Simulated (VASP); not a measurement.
Write the native input for VASP 6.6.1 that does the following.

```
Task                   : single point
Functional             : PBE
Potentials or basis    : VASP PAW PBE potentials, release 64 (K_sv, Br)
Cutoff                 : 520 eV
k mesh                 : 1 × 1 × 1
Occupations            : gaussian, width 0.01 eV
Spin                   : no spin polarisation
Further INCAR settings : ALGO = Fast; EDIFF = 1e-06
```

The structure of KBr lies in POSCAR:

```
KBr
1.0
   12.0000000000      0.0000000000      0.0000000000
    0.0000000000     10.0000000000      0.0000000000
    0.0000000000      0.0000000000     11.0000000000
K Br
1 1
Direct
    0.5984130000      0.4631230000      0.5584900000
    0.3983100000      0.5431330000      0.4449480000
```

The cell isn't the ideal one: atoms moved at random, drawn with an rms of 0.05 Å.

One way to write it, as run:

INCAR

```
  ALGO = Fast
  EDIFF = 1E-6
  ENCUT = 520
  GGA = PE
  ISIF = 2
  ISMEAR = 0
  LASPH = True
  LCHARG = False
  LREAL = False
  LWAVE = False
  NELM = 80
  PREC = Accurate
  SIGMA = 0.01
```

KPOINTS

```
k-points
0
Gamma
  1 1 1
```

Potentials or basis: VASP PAW PBE potentials, release 64 (K_sv, Br).

Command:

```console
$ cat potpaw_PBE.64/K_sv/POTCAR potpaw_PBE.64/Br/POTCAR > POTCAR
$ mpirun -np 1 vasp_gam > vasp.out
```

It gave:

- Largest force: 0.078 eV/Å
- Gap between the frontier levels: 3.00 eV

Wall time 110 s on 1 thread of Intel(R) Xeon(R) Platinum 8259CL CPU @ 2.50GHz (Skylake/Cascade Lake) (shared host), peak memory 0.99 GiB.
